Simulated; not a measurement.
The elements of this relaxed trial crystal are hidden behind letters.

```
lattice vectors (Å)
   8.8363    0.0000    0.0000
   0.0000    8.8363    0.0000
   0.0000    0.0000    4.9872
fractional positions
X 0.0000 0.0000 0.0000
X 0.5000 0.5000 0.0000
Z 0.5000 0.2479 0.5874
Z 0.5000 0.7521 0.5874
Z 0.2521 0.0000 0.5874
Z 0.7479 0.0000 0.5874
Z 0.0000 0.7479 0.4126
Z 0.0000 0.2521 0.4126
Z 0.2479 0.5000 0.4126
Z 0.7521 0.5000 0.4126
```

These are results of DFT PBE, scalar-relativistic, plane waves, PAW, not measurements. Settings of the last relaxation (10-atom cell): 420 eV, 4×4×6 k points, Gaussian smearing of 0.10 eV, no spin polarisation.

```
Space group                               : P4/nmm (No. 129)
Conventional cell                         : a = 8.836 Å, c = 4.987 Å
Volume per atom                           : 38.94 Å³
Density                                   : 5.33 g/cm³
Formation energy                          : −0.01 eV/atom
Gap on the 4×4×6 mesh of the 10-atom cell : 0 eV (a metal)
```

Energies are uncorrected and count from the elements' standard states at the same level.

Task: X is a p-block element of period 5 and Z is a p-block element of period 5. Which elements are they?

Result: X = In, Z = Te, so the formula is InTe4. Density times volume gives a mean mass of 5.33 × 38.94/1.6605 = 125.0 u per atom, and this set has 125.0 u. In is surrounded by 4 Te at 3.03 Å and 4 Te at 3.68 Å; Te has 1 In at 3.03 Å, 4 Te at 3.10–3.27 Å and 1 In at 3.68 Å. Other sets within the hints have nearly the same mass, so mass alone doesn't settle it; this one was computed.

These runs have no spin–orbit coupling, which can matter for Te. A structure relaxed within its symmetry needn't be a true minimum. Another cell of the same search, in R-3m, lies 66 meV/atom lower, so this cell isn't the stable form at this level.

Timing: 3 of the runs behind this (PBE cell relaxation; inputs of 5 to 10 atoms) needed 2 to 10 min of wall time each, on one thread of Intel Xeon at 2.7 GHz. Launch command: `dft run input.yaml --threads 1 --pin off --max-ram 2560MiB --backend cpu --events-out ev --progress --plain --runs-dir out`. The hosts were shared with other jobs. The program was a development build.
